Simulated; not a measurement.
Computed with DFT PBE, scalar-relativistic, plane waves, PAW. Cutoff 420 eV, Γ-centred meshes of about 0.25 Å⁻¹ or finer for metals and 0.3 Å⁻¹ for insulators (2π included), Gaussian smearing. No spin polarisation.

Relaxed forms of CaSn₂O₅:

Cell 1.

Space group P-62m (No. 189). a = 5.760 Å, b = 5.760 Å, c = 3.954 Å, α = 90.00°, β = 90.00°, γ = 120.00°
```csv
atom,site,symmetry,x,y,z
Ca,1a,-62m,0.0000,0.0000,0.0000
Sn,2d,-6..,0.3333,0.6667,0.5000
O,3g,m2m,0.7131,0.0000,0.5000
O,2c,-6..,0.3333,0.6667,0.0000
```

Cell 2.

Space group Cmcm (No. 63). a = 4.000 Å, b = 10.902 Å, c = 10.853 Å, α = 90.00°, β = 90.00°, γ = 90.00°
| atom | site | symmetry | x | y | z |
| --- | --- | --- | --- | --- | --- |
| Ca | 4c | m2m | 0.0000 | 0.1928 | 0.2500 |
| Sn | 8f | m.. | 0.5000 | 0.3682 | 0.4372 |
| O | 8f | m.. | 0.0000 | 0.0475 | 0.3908 |
| O | 4c | m2m | 0.5000 | 0.3012 | 0.2500 |
| O | 8f | m.. | 0.5000 | 0.1942 | 0.5533 |

Cell 3.

Space group Pmmn:1 (No. 59). a = 3.710 Å, b = 11.994 Å, c = 5.257 Å, α = 90.00°, β = 90.00°, γ = 90.00°
| atom | site | symmetry | x | y | z |
| --- | --- | --- | --- | --- | --- |
| Ca | 2b | mm2 | 0.0000 | 0.5000 | 0.8313 |
| Sn | 4e | m.. | 0.5000 | 0.6542 | 0.3494 |
| O | 4e | m.. | 0.5000 | 0.6219 | 0.9914 |
| O | 2a | mm2 | 0.5000 | 0.5000 | 0.5174 |
| O | 4e | m.. | 0.0000 | 0.6752 | 0.5250 |

Their energies and Kohn–Sham gaps, in order of energy:

| row | ΔE (meV/atom) | gap on mesh (eV) |
| --- | --- | --- |
| a | 0 | 1.54 |
| b | 117 | 0.84 |
| c | 190 | 0.56 |

Question: Which row belongs to which cell?

Answer: Row a is cell 2, row b is cell 3, row c is cell 1. Counting O atoms around Ca and Sn (those within 1.25 times the shortest such distance or 1.15 times the sum of covalent radii): cell 1 (P-62m, 14.2 Å³/atom) has Ca 6, Sn 5; cell 2 (Cmcm, 14.8 Å³/atom) has Ca 6, Sn 6; cell 3 (Pmmn, 14.6 Å³/atom) has Ca 8, Sn 5.

Gaps are read on each cell's k mesh and can be smaller between its points; Kohn–Sham gaps at this level usually fall short of measured ones. With atoms moved at random, cell 2 came back. Cell 1 and cell 3 had no clear such test and can be saddle points.

Run times: 3 of the runs behind this (PBE cell relaxation; inputs of 8 to 16 atoms) took 81 s to 8 min of wall time each, on one thread of Intel Xeon at 2.7 GHz. Launch command: `dft run input.yaml --threads 1 --pin off --max-ram 2560MiB --backend cpu --events-out ev --progress --plain --runs-dir out`. The hosts were shared, and the program was a development build.
